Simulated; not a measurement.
Charge transition levels of Bi started on a N site in zincblende AlN

Supercell of 64 atoms (a = 8.755 Å, b = 8.755 Å, c = 8.755 Å, α = 90.00°, β = 90.00°, γ = 90.00°), the single k point (¼, ¼, ¼) without its symmetry partners, the program with PAW and plane waves, without spin–orbit coupling. Each charge state was relaxed with PBEsol; other functionals are single points on PBEsol atoms; where several starts ran, each row takes the lowest. The valence top and gap of the host come from its small cell on a dense mesh, with the band extrema sought between the mesh points, lined up by the mean potential. Energies hold the monopole and alignment terms (assumed dielectric constant 8.5) and put the Fermi level at the host's valence top.

PBEsol (host gap 3.19 eV):

```
charge  energy less that of q = +1 (eV)  moment (μB)  nearest atoms to the placed atom or the middle of the vacant sites (Å)
    +1                            0.000          1.0                                      Al 2.39, Al 2.39, Al 2.44, Al 2.45
     0                            1.823  0 (no spin)                                      Al 2.37, Al 2.38, Al 2.38, Al 2.38
   −1*                            5.688          1.0                                      Al 2.39, Al 2.39, Al 2.39, Al 2.39
```

(1) Where do the PBEsol transition levels lie? A level (q/q′) is [E(q′) − E(q)]/(q − q′).

HSE06 (host gap 4.55 eV):

```tsv
charge	energy less that of q = +1 (eV)	moment (μB)	nearest atoms to the placed atom or the middle of the vacant sites (Å)
+1	0.000	1.0	Al 2.39, Al 2.39, Al 2.44, Al 2.45
0	2.513	0 (no spin)	Al 2.37, Al 2.38, Al 2.38, Al 2.38
```

(2) Where do the HSE06 transition levels lie? A level (q/q′) is [E(q′) − E(q)]/(q − q′).

r²SCAN (host gap 3.94 eV):

| charge | energy less that of q = +1 (eV) | moment (μB) | nearest atoms to the placed atom or the middle of the vacant sites (Å) |
| --- | --- | --- | --- |
| +1 | 0.000 | 1.0 | Al 2.39, Al 2.39, Al 2.44, Al 2.45 |
| 0 | 2.068 | 0 (no spin) | Al 2.37, Al 2.38, Al 2.38, Al 2.38 |
| −1* | 6.524 | 1.0 | Al 2.39, Al 2.39, Al 2.39, Al 2.39 |

(3) Where do the r²SCAN transition levels lie? A level (q/q′) is [E(q′) − E(q)]/(q − q′).

(4) By HSE06 the formation energies against the elements at the valence top are 8.20 eV (q = +1), 10.72 eV (q = 0). Which of these states is stable with the Fermi level 1.14 eV above the valence top?

* the charge sits partly or wholly in a band of the host, so this cell can't place a level with this state, and a match or miss with it says little.

A level within a few tenths of an eV of an edge may be shallow, or near the edge only because that functional's gap is too small. A cell of this size at one k point can't place a shallow carrier.

Semilocal functionals tend to spread a hole or an electron that a hybrid traps, and a hybrid on PBEsol atoms lacks the distortion that traps it.

By PBEsol the host's top filled band at this k point lies 0.08 eV below the valence top and its lowest empty band 0.85 eV above the conduction edge. By r²SCAN the host's top filled band at this k point lies 0.08 eV below the valence top and its lowest empty band 0.85 eV above the conduction edge. A charge in those bands shifts the levels by as much, and the point-charge term doesn't apply to it.

A level outside the gap means that one of its two charge states isn't stable for a Fermi level in the gap, in this cell.

Results:

(1) Among the charges computed, from the valence top: (+1/0) at 1.82 eV; (0/−1) at 3.86 eV (with a starred state), above the gap.

(2) Among the charges computed, from the valence top: (+1/0) at 2.51 eV.

(3) Among the charges computed, from the valence top: (+1/0) at 2.07 eV; (0/−1) at 4.46 eV (with a starred state), above the gap.

(4) E(q) + q·E_F gives 9.34 eV (q = +1), 10.72 eV (q = 0), so q = +1 (charges beyond the list could lie lower).

Bismuth on the nitrogen site brings a deep donor level, near the middle of the gap with all three functionals. Bi and N share a group, so the substitution supplies no extra valence electron. The level most likely comes from Bi 6p states, which lie well above the N 2p states forming the valence top because Bi is far less electronegative. The impurity should therefore trap holes and compensate acceptors rather than supply free electrons. Its absolute position rises with the host gap, from 1.82 eV in PBEsol through 2.07 eV in r²SCAN to 2.51 eV in HSE06, probably in large part because the valence top shifts down.

The neutral formation energy of 10.72 eV fits the severe size mismatch: Bi is squeezed into a site made for N, with Al contacts short for Al–Bi bonds. Appreciable equilibrium incorporation is thus unlikely under the elemental reference conditions. Spin–orbit coupling would split the Bi 6p shell and probably raise the donor level, so its exact depth remains open.

Timing: 23 of the runs behind this took 0.7 s to 1.8 min of wall time each (median 6.9 s), on 7 to 8 threads of Arm Neoverse V2 (where recorded), plus one NVIDIA GB200 or GB300 GPU for 11 of the runs. Among them: PBEsol single point (5 runs), 0.7 to 13 s each on 7 to 8 threads, plus one NVIDIA GB300 GPU for 2 of the runs; r2SCAN single point (8 runs), 0.7 to 19 s each on 7 to 8 threads, plus one NVIDIA GB200 or GB300 GPU for 4 of the runs; PBEsol relaxation (2 runs, 64 atoms), 6.9 to 27 s each on 7 to 8 threads, plus one NVIDIA GB200 GPU for one of the runs; HSE06 single point (7 runs), 7.4 s to 1.8 min each on 7 to 8 threads, plus one NVIDIA GB200 or GB300 GPU for 3 of the runs. This isn't a like-for-like benchmark. Some machines were shared, and the program was a development build.
